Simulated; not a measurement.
Elements on the sites of an ideal zinc blende lattice, at a guessed lattice constant:

```xyz
16
Lattice="-5.9121 5.9121 0.0000 -5.9121 0.0000 5.9121 0.0000 5.9121 5.9121" Properties=species:S:1:pos:R:3 pbc="T T T"
Al    0.0000    0.0000    0.0000
Al   -2.9560    2.9560    0.0000
Al   -2.9560    2.9560    5.9121
Al   -5.9121    5.9121    5.9121
P   -10.3461    7.3901    7.3901
P    -4.4341    4.4341    4.4341
P    -7.3901    7.3901   10.3461
P    -7.3901   10.3461    7.3901
Sb   -7.3901    4.4341    7.3901
Sb   -7.3901    7.3901    4.4341
Sb  -10.3461   10.3461   10.3461
Sb   -4.4341    7.3901    7.3901
Tl   -2.9560    0.0000    2.9560
Tl    0.0000    2.9560    2.9560
Tl   -5.9121    2.9560    2.9560
Tl   -2.9560    5.9121    2.9560
```

Cell and atoms were relaxed without symmetry on coarser meshes and computed once more. All numbers below come from DFT PBE, scalar-relativistic, plane waves, PAW.

Settings: cutoff 420 eV, Γ-centred mesh 5×5×5 on the computed 16-atom cell, Gaussian smearing of 0.10 eV; no spin polarisation.

The relaxation ran on 2×2×2 (shifted) and then 3×3×3 k points with a smearing of 0.1 eV, from sites shaken by 0.02 Å.

Problem. What does the relaxation give?

Solution. A volume of 29.10 Å³/atom and no gap on the mesh. It lies 0.03 eV/atom below the elements' standard states (static lattices, no corrections for gases). The atoms leave their sites by 0.18 Å (root mean square) and 0.22 Å at most, and the cell stretches by up to 1.3 % at fixed volume.

```yaml
crystal:
  lattice:
    - [-6.15271, 6.15319, 0.01111]
    - [-6.12006, 0.04527, 6.23397]
    - [-0.04550, 6.12037, 6.23382]
  atoms:
    - { symbol: Al, position: [0.01496, 0.00787, 0.00820] }
    - { symbol: Al, position: [0.49233, 0.98942, 0.98989] }
    - { symbol: Al, position: [0.01496, 0.50789, 0.50817] }
    - { symbol: Al, position: [0.49234, 0.48952, 0.48978] }
    - { symbol: P, position: [0.89420, 0.85879, 0.35911] }
    - { symbol: P, position: [0.36163, 0.38781, 0.38813] }
    - { symbol: P, position: [0.36163, 0.88785, 0.88809] }
    - { symbol: P, position: [0.89421, 0.35877, 0.85909] }
    - { symbol: Sb, position: [0.38600, 0.86228, 0.36266] }
    - { symbol: Sb, position: [0.86245, 0.39228, 0.39238] }
    - { symbol: Sb, position: [0.86244, 0.89205, 0.89262] }
    - { symbol: Sb, position: [0.38636, 0.36218, 0.86255] }
    - { symbol: Tl, position: [0.99216, 0.49310, 0.99339] }
    - { symbol: Tl, position: [0.99177, 0.99329, 0.49361] }
    - { symbol: Tl, position: [0.50729, 0.50390, 0.00417] }
    - { symbol: Tl, position: [0.50726, 0.00384, 0.50410] }
```

Spin-orbit coupling is left out, which matters for the bands of heavy elements.

Cost: 2 runs of about 4.2 core-minutes in all (earlier runs that led there not counted), on Intel Xeon 6975P-C (Granite Rapids) (shared hosts).